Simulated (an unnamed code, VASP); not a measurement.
One calculation of GaSb, two programs

File INCAR:

```
ALGO = Normal ; EDIFF = 1E-6
EDIFFG = -0.005 ; ENCUT = 600
GGA = PE ; IBRION = 2
ISIF = 3 ; ISMEAR = -1
LASPH = True ; LCHARG = False
LREAL = False ; LWAVE = False
NELM = 60 ; NSW = 100
PREC = Accurate ; SIGMA = 0.05
```

The input KPOINTS:

```
k-points
0
Gamma
  10 10 10
```

File POSCAR:

```
GaSb
1.0
    0.0000000000      2.7216090333      2.7216090333
    2.7216090333      0.0000000000      2.7216090333
    2.7216090333      2.7216090333      0.0000000000
Ga Sb
1 1
Direct
    0.0000000000      0.0000000000      0.0000000000
    0.5000000000      0.5000000000      0.5000000000
```

Input for the unnamed code:

```yaml
crystal:
  lattice:
    - [0.0, 2.7216090333, 2.7216090333]
    - [2.7216090333, 0.0, 2.7216090333]
    - [2.7216090333, 2.7216090333, 0.0]
  atoms:
    - { symbol: Ga, position: [0.0, 0.0, 0.0] }
    - { symbol: Sb, position: [0.5, 0.5, 0.5] }
kpoints:
  mp_grid: { grid: [10, 10, 10] }
scf:
  occupations: { method: fermi_dirac, width: 0.05 }
hamiltonian:
  xc: pbe
  pseudopotentials: { kind: paw }
output:
  forces: true
  stress: true
relax:
  f_tol: 0.005
  max_steps: 80
  cell: {}
```

Alike in both runs: task relaxation of cell and atoms; functional PBE; k mesh 10 × 10 × 10; occupations fermi-dirac, width 0.05 eV; no spin polarisation.

|  | VASP | unnamed code |
| --- | --- | --- |
| version | VASP 6.6.1 | unnamed code |
| potentials or method | VASP PAW PBE potentials, release 64 (Ga_d, Sb) | PAW with the unnamed code's default frozen-core files, scalar-relativistic |
| plane-wave cutoff (eV) | 600 | 420 |
| valence electrons in the cell | 18 | 28 |

```tsv
	VASP	unnamed code	unnamed code less VASP
relaxed volume (Å³/atom)	24.45	24.40	-0.048
relaxed cell length with the largest relative difference (Å)	4.105	4.102	-0.0027
energy change over the relaxation (meV/atom)	-183	-181	+1.8
```

The two sets of potentials don't hold the same shells in valence.

Caveats: the volume moved by over 15 % (VASP). The runs have no spin-orbit coupling, so splittings on Sb are missing.
